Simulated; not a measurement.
The guess for Li₂HRh₂ was proposed by analogy with related compounds (P-3m1, No. 164). Its size is a guess.

```cif
data_structure
_symmetry_space_group_name_H-M 'P 1'
_symmetry_Int_Tables_number 1
_cell_length_a 2.7500
_cell_length_b 2.7500
_cell_length_c 8.3500
_cell_angle_alpha 90.000
_cell_angle_beta 90.000
_cell_angle_gamma 120.000
_cell_volume 54.69
loop_
_atom_site_label
_atom_site_type_symbol
_atom_site_fract_x
_atom_site_fract_y
_atom_site_fract_z
_atom_site_occupancy
Li1 Li 0.66667 0.33333 0.87000 1
Li2 Li 0.33333 0.66667 0.13000 1
H1 H 0.00000 0.00000 0.00000 1
Rh1 Rh 0.66667 0.33333 0.37200 1
Rh2 Rh 0.33333 0.66667 0.62800 1
```

Theory: DFT PBE, scalar-relativistic, plane waves, PAW. Cutoff 420 eV, Gaussian smearing, Γ-centred meshes. Cell and atoms relax first on a coarse mesh, the cell is then made exact in the group found at 0.06 to 0.08 Å, and last on a converged mesh; the steps can't lower the symmetry of their start. No spin polarisation.

A guess keeps its type if space group and coordination stay and the shape of the cell changes little (axis ratios within about 15 %, angles within 6°); the volume may change.

Q: Does this structure survive the relaxation?

A: It keeps its type. The symmetry stays P-3m1 (No. 164). The volume per atom grows by 4.3 %, from 10.9 to 11.4 Å³. The shortest distance goes from 1.92 Å (Li–H) to 1.95 Å (Li–H). The ratio c/a of the conventional cell changes by a factor of 1.10. Counting neighbours within 15 % of an atom's shortest distance, the start has H 6, Li 3, Rh 12 and the end H 6, Li 3, Rh 12.

The zero of energy is the elements' standard structures at the same level (H₂ as a molecule); no fitted shifts are applied.

Q: At what energy does it end?

A: −0.16 eV/atom. A negative formation energy is needed for stability but isn't enough: competing phases decide.

The last run used a 12×12×4 mesh (in the run's order of axes) for its 5-atom cell and Gaussian smearing of 0.10 eV. With hydrogen, zero-point motion can shift formation energies by some tens of meV/atom. A later test with randomly moved atoms came back to the same energy, though modes that don't fit the test's cell weren't probed.

Wall time of the runs with 5 atoms in the input, where recorded: PBE single point, 8.3 s; PBE cell relaxation (2 runs), 6.9 to 32 s each. They ran on one thread of AMD EPYC 7R43 (Zen 3). Launch command: `dft run input.yaml --threads 1 --pin off --max-ram 2560MiB --backend cpu --events-out ev --progress --plain --runs-dir out`. The times give a sense of scale, and aren't a controlled comparison. The hosts were shared, so the times are rough. The program was a development build.
